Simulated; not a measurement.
Theory: DFT PBE, scalar-relativistic, plane waves, PAW. All cells share a 420 eV cutoff and Γ-centred k meshes spaced at most about 0.3 Å⁻¹ (about 0.25 or finer for metals, 2π included). Collinear spin in cells that started with moments and kept them past the coarse steps, no spin elsewhere.

All energies are static (0 K, no zero-point motion). All come from trial cells, and lower structures may exist.

Question: These unrelaxed guesses for SrAlPtC₆N₆ are each relaxed within their symmetry. Order them by the energy at which they end, lowest first.
1.

Space group F-43m (No. 216). a = 10.105 Å, b = 10.105 Å, c = 10.105 Å, α = 90.00°, β = 90.00°, γ = 90.00°
| atom | site | symmetry | x | y | z |
| --- | --- | --- | --- | --- | --- |
| Sr | 4c | -43m | 0.2500 | 0.2500 | 0.2500 |
| Al | 4a | -43m | 0.0000 | 0.0000 | 0.0000 |
| Pt | 4b | -43m | 0.5000 | 0.0000 | 0.0000 |
| C | 24f | 2.mm | 0.1856 | 0.0000 | 0.0000 |
| N | 24f | 2.mm | 0.3013 | 0.0000 | 0.0000 |

2.

Space group F-43m (No. 216). a = 10.099 Å, b = 10.099 Å, c = 10.099 Å, α = 90.00°, β = 90.00°, γ = 90.00°
| atom | site | symmetry | x | y | z |
| --- | --- | --- | --- | --- | --- |
| Sr | 4c | -43m | 0.2500 | 0.2500 | 0.2500 |
| Al | 4b | -43m | 0.5000 | 0.0000 | 0.0000 |
| Pt | 4a | -43m | 0.0000 | 0.0000 | 0.0000 |
| C | 24f | 2.mm | 0.1898 | 0.0000 | 0.0000 |
| N | 24f | 2.mm | 0.3057 | 0.0000 | 0.0000 |

Answer: 2 (ends in F-43m, 0 meV/atom), 1 (ends in F-43m, 165 meV/atom). Even the lowest end lies +0.30 eV/atom against the elements.

Spin–orbit coupling, which can matter for Pt, is left out. Another magnetic order may lie lower. Cells relaxed within their symmetry can be saddle points. Some candidate types were left out of the draw beforehand, so a known form may be missing.

Of two of the runs behind this (PBE cell relaxation; inputs of 15 atoms), the shorter took 3 min of wall time and the longer 3.1 min, on one thread of Intel Xeon Platinum 8488C (Sapphire Rapids). Launch command: `dft run input.yaml --threads 1 --pin off --max-ram 2560MiB --backend cpu --events-out ev --progress --plain --runs-dir out`. The hosts were shared, so the times are rough. The program was a development build.
